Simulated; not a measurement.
## Stability checks on a candidate for Rb4O

It was reached by relaxing an invented guess, and it needn't be the stable form of this composition.

Computed with DFT PBE, scalar-relativistic, plane waves, PAW. Cutoff 420 eV, Γ-centred 6×6×6 mesh (5-atom cell), Gaussian smearing of 0.10 eV, no spin polarisation.

```cif
data_structure
_symmetry_space_group_name_H-M 'I-43m'
_symmetry_Int_Tables_number 217
_cell_length_a 8.8269
_cell_length_b 8.8269
_cell_length_c 8.8269
_cell_angle_alpha 90.000
_cell_angle_beta 90.000
_cell_angle_gamma 90.000
_cell_volume 687.74
loop_
_atom_site_label
_atom_site_type_symbol
_atom_site_symmetry_multiplicity
_atom_site_Wyckoff_symbol
_atom_site_fract_x
_atom_site_fract_y
_atom_site_fract_z
_atom_site_occupancy
Rb1 Rb 8 c 0.16720 0.16720 0.16720 1
O1 O 2 a 0.00000 0.00000 0.00000 1
```

Formation energies are uncorrected and refer to the elements' standard structures at the same level (O₂ as a molecule).

Task: These tests were run: energy against the elements; phonons at Γ. What do they show?

Result:

| test | result |
| --- | --- |
| energy against the elements | −0.54 eV/atom |
| phonons at Γ | lowest optical mode 30 cm⁻¹ |

It fails none of these tests. Whether a mixture of other phases lies lower isn't tested here. Phonons away from Γ weren't computed.

The run for the phonons used a 6×6×6 k mesh and Fermi–Dirac smearing of 0.15 eV.

Wall-clock times, where recorded: PBE single point (3 runs, 5 atoms), 3.1 to 18 s each; PBE cell relaxation (3 runs, 5 atoms), 17 to 84 s each; PBE phonon run, 5.5 min. They ran on one thread of Intel Xeon Platinum 8375C (Ice Lake). This isn't a like-for-like benchmark. The hosts were shared with other jobs. The program was a development build.
